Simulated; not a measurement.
## K started on a Ga site in zincblende GaN, 64 atoms, charge −1

All numbers come from an electronic-structure code (PAW, plane waves, no spin–orbit coupling) at the single k point (¼, ¼, ¼) without its symmetry partners. The atoms were relaxed with PBEsol in a fixed cell; other functionals are single points on those atoms unless said otherwise. The valence top and gap of the host come from its small cell on a dense mesh, with the band extrema sought between the mesh points, lined up by the mean potential, PBEsol gap 1.70 eV, HSE06 gap 3.00 eV. The charge correction uses an assumed dielectric constant of 9.7.

Cell: a = 8.996 Å, b = 8.996 Å, c = 8.996 Å, α = 90.00°, β = 90.00°, γ = 90.00°.

Nearest atoms after relaxation, from the placed atom (for vacancies from the middle of the vacant sites): N at 2.30 Å, N at 2.34 Å, N at 2.35 Å, N at 2.39 Å, Ga at 3.08 Å, Ga at 3.14 Å, Ga at 3.15 Å, Ga at 3.16 Å.

Chemical potentials μ are those of reference phases of the elements at zero temperature by the same functional (the usual solids, diamond for C, grey Sn, and the molecules H2, N2, O2, F2, Cl2, Br2 and S8).

```
functional  E(defect) − E(host) − Σ nμ + q·E_VBM (eV)  monopole (eV)  alignment (eV)  formation energy at E_F = VBM (eV)  moment (μB)             wall time, shared host
    PBEsol                                       7.26           0.23            0.05                                7.54          1.0  13 s on NVIDIA GB300 (relaxation)
```

**Question.** Estimate the formation energy and moment that HSE06 gives on these atoms.

**Answer.** 9.02 eV at E_F = VBM (8.74 eV before the monopole term 0.23 eV and the alignment 0.05 eV), moment 1.0 μB.

**Question.** How does the monopole term follow by hand for this cubic cell?

**Answer.** q²·α·e²/(4πε₀)/(2εL) with the Madelung constant α = 2.837 and e²/4πε₀ = 14.40 eV·Å: 1 × 2.837 × 14.40 / (2 × 9.7 × 8.996) = 0.23 eV.

HSE06 one-electron levels near the gap (the ten most localised at most), from the host's valence top, not corrected for the charge's images:

```tsv
level (eV)	spin	filling	atoms sharing it	element of the atom with most weight
-0.21	up	1.00	36.1	spread
-0.20	down	1.00	37.0	spread
-0.18	up	1.00	37.6	spread
0.31	down	1.00	6.2	N
0.32	up	1.00	6.5	N
0.38	down	1.00	2.9	N
0.38	up	1.00	3.1	N
0.64	up	1.00	5.3	N
0.79	down	1.00	5.0	N
1.73	down	0.00	2.7	N
```

PBEsol tends to spread a hole over several anions where a hybrid would trap it on one, and single points on PBEsol atoms lack that distortion.

All elements are taken at their own reference at once; growth conditions shift these energies, within the limits that competing phases set.

One k point and a cell of this size can leave errors of several tenths of an eV in such numbers.
